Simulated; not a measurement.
System: NaMnS2, 4 atoms in the cell.

All numbers below come from a development build, PBE+U, plane waves, PAW datasets (earlier set, tuned by hand).

Cutoff 720 eV; k-mesh 3×3×3 Γ-centred; Fermi–Dirac smearing of 0.15 eV; starting moments Mn1 4 μB; U(eff) = 4 eV on Mn d (Dudarev, default projectors).

```
Mn Na S
1.0
     1.92724   -1.18559    6.30004
     0.03462    2.13439    6.24902
    -1.90290   -1.21151    6.28834
Mn Na S
1 1 2
Direct
  0.29861 0.68687 0.32815
  0.82031 0.15728 0.80905
  0.58162 0.93320 0.58643
  0.03939 0.36855 0.08703
```

What pressure does the calculation give?

The pressure is 0.74 GPa, so at these settings the cell is compressed and would expand on average; the stress has mixed signs (xx, yy, zz: -0.81, -0.26, 3.29 GPa).

Which atom feels the largest force? Give all forces.

Mn1, 1.259 eV/Å.

```json
{"atom": "Mn1", "Fx (eV/Å)": "0.034", "Fy (eV/Å)": "-0.900", "Fz (eV/Å)": "-0.879", "moment (μB)": "4.05"}
{"atom": "Na2", "Fx (eV/Å)": "-0.102", "Fy (eV/Å)": "-0.029", "Fz (eV/Å)": "0.262", "moment (μB)": "0.00"}
{"atom": "S3", "Fx (eV/Å)": "-0.022", "Fy (eV/Å)": "0.111", "Fz (eV/Å)": "-0.264", "moment (μB)": "-0.24"}
{"atom": "S4", "Fx (eV/Å)": "0.090", "Fy (eV/Å)": "0.818", "Fz (eV/Å)": "0.882", "moment (μB)": "-0.14"}
```
Site moments are counted near each atom and needn't add up to the net moment.

What net moment does the cell keep?

4.00 μB per cell.

The stress includes the program's correction for the finite plane-wave basis.

The k-mesh is coarse, so these values belong to this mesh and can lie far from the converged ones. The cell is a model and need not be the structure known for this compound. With open shells the self-consistent state may not be the lowest one.
